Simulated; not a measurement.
InAs built on the zincblende prototype, relaxed with r2SCAN. It is cubic, F-43m (No. 216); conventional cell a = 6.109 Å, 28.50 Å³ an atom. In is surrounded by 4 As at 2.65 Å; As is surrounded by 4 In at 2.65 Å.

The axes x, y and z are those of this cell:
```xyz
2
Lattice="0.0000 3.0546 3.0546 3.0546 0.0000 3.0546 3.0546 3.0546 0.0000" Properties=species:S:1:pos:R:3 pbc="T T T"
In    0.0000    0.0000    0.0000
As    1.5273    1.5273    1.5273
```

Unstrained: HSE06 gives a direct gap of 0.358 eV at Γ. Meshes: HSE06 6×6×6. Strains are changes of length per length, and xy shears are angles. After each strain the atoms were relaxed again with r2SCAN within the symmetry that the strain leaves, so tilts or polar shifts that break it weren't tested; points keep the names that they have in the unstrained zone. The values are computed, spin-unpolarised, and not measurements.

(1) Estimate what xy shear, engineering strain (angle) +3.14 % does to the gap.

(2) Estimate what biaxial +1.13 % in x and y, z held does to the gap.

## Answers

(1) HSE06: the gap goes from 0.358 to 0.245 eV (-0.113 eV); with HSE06 the top three valence levels at Γ, degenerate before, become 1+1+1 from the top over 210 meV.

(2) HSE06: the gap goes from 0.358 to 0.187 eV (-0.171 eV); with HSE06 the top three valence levels at Γ, degenerate before, become 1+2 from the top over 55 meV.

No spin-orbit coupling is included; it can move band edges with weight on the heavy atoms by tenths of an eV.

The meshes of the hybrids are coarse, so their gaps aren't converged to the digits shown.

The splittings at Γ are without spin-orbit coupling, which regroups them where it is of like size or larger.

Run times: 3 timed runs behind this (HSE06 single point; inputs of 2 atoms) took 29 to 66 s of wall time each, on 2 to 4 threads of AMD EPYC 7R13 (Zen 3), where recorded, plus one NVIDIA H100 GPU for one of the runs. Some hosts were shared, so the times are rough. The program was a development build.
